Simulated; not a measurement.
## ¹¹⁹Sn Mössbauer parameters in Cs2SnAu2S4

Cell: a structure deposited in the COD, its atoms then relaxed with PBE in this cell.

```cif
data_Cs2SnAu2S4
_symmetry_space_group_name_H-M 'Fddd:1'
_symmetry_Int_Tables_number 70
_cell_length_a 6.1430
_cell_length_b 14.2960
_cell_length_c 24.5780
_cell_angle_alpha 90.000
_cell_angle_beta 90.000
_cell_angle_gamma 90.000
loop_
_atom_site_label
_atom_site_type_symbol
_atom_site_symmetry_multiplicity
_atom_site_Wyckoff_symbol
_atom_site_fract_x
_atom_site_fract_y
_atom_site_fract_z
Cs Cs 16 g 0.2500 0.2500 0.4322
Sn Sn 8 a 0.0000 0.0000 0.0000
S S 32 h 0.2099 0.6033 0.4402
Au Au 16 g 0.7500 0.7500 0.8146
```

One atom of each set is listed; the run and its k-mesh use a cell of 18 atoms with edges of 14.22, 12.67, 7.78 Å.

All values are calculated (DFT, r2SCAN, plane waves and PAW, scalar-relativistic, 500 eV cutoff, Γ-centred 5×5×5 k-points, Fermi–Dirac smearing 0.02 eV), not measured.

Isomer shifts (against SnO₂) follow from the electron density at the nucleus, δ = α(ρ − ρ₀), with α = 0.093 mm s⁻¹ a₀³ and ρ₀ = 183072.84 a₀⁻³ from a line fitted to 8 measured compounds at this level of theory (rms miss 0.14 mm/s). ΔE_Q = ½eQV_zz(1 + η²/3)^½ with Q = -0.132 b for the 23.9 keV state.

Q: Where do the absorption lines lie?

A: Sn (2 atoms a cell): δ = 1.45, |ΔE_Q| = 0.50 mm/s, a doublet at 1.19 and 1.70 mm/s.

Without spin–orbit coupling (the program notes it for Sn) the gradients can shift by some per cent, and by up to a factor of two, as the program warns. With these PAW files V_zz is typically within 2 to 3 % of all-electron values, but misses above 10 % occur on Sn.

Hardware: 1 thread of Intel Xeon Platinum 8488C (Sapphire Rapids) (x86_64; 16 cores open to the job, memory cap 3.0 GiB, no GPU), a shared host with a load of 0.5 a core. Wall time 3.6 min, CPU time 3.5 min, peak memory 2.6 GiB.
